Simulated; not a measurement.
Two states of VO

```xyz
2
Lattice="0.0000 2.1983 2.1983 2.1983 0.0000 2.1983 2.1983 2.1983 0.0000" Properties=species:S:1:pos:R:3 pbc="T T T"
V     0.0000    0.0000    0.0000
O     2.1983    2.1983    2.1983
```

The numbers come from plane-wave PAW DFT: PBE, with U_eff = 2.64 eV on V d (all-electron-ortho-atomic projectors), 420 eV, 9×9×9 Γ-centred k points, fermi-dirac occupations (width 0.1 eV). Nothing was relaxed.

State A: V1 up (collinear spin). State B: no moments (no spin polarisation).

Task: Compare the two self-consistent states.

Result: State A is lower by 954.2 meV an atom at zero smearing; in free energy at this smearing B lies +933.7 meV an atom from A.

```
state  free energy (meV/atom)  largest moment in a small sphere (μB)  net moment (μB/cell)  gap on mesh (eV)  pressure (GPa)  largest force (eV/Å)
    A                     0.0                                   2.31                  3.00              0.99             5.5                  0.00
    B                   933.7                                   0.00                  0.00             metal           -18.3                  0.00
```

Origin: a known structure type with other elements, at an estimated volume, so it need not be a known compound. Caveats: odd electron count without spin polarisation, so a magnetic state may lie lower.

Cost: of two timed runs behind this (inputs of 2 atoms), the shorter took 12 s of wall time and the longer 27 s, on one thread of Arm Neoverse V2. Launch command: `dft run input.yaml --threads 1 --pin off --max-ram 2560MiB --backend cpu --events-out ev --progress --plain --runs-dir out`. The hosts were shared with other jobs. The program was a development build.
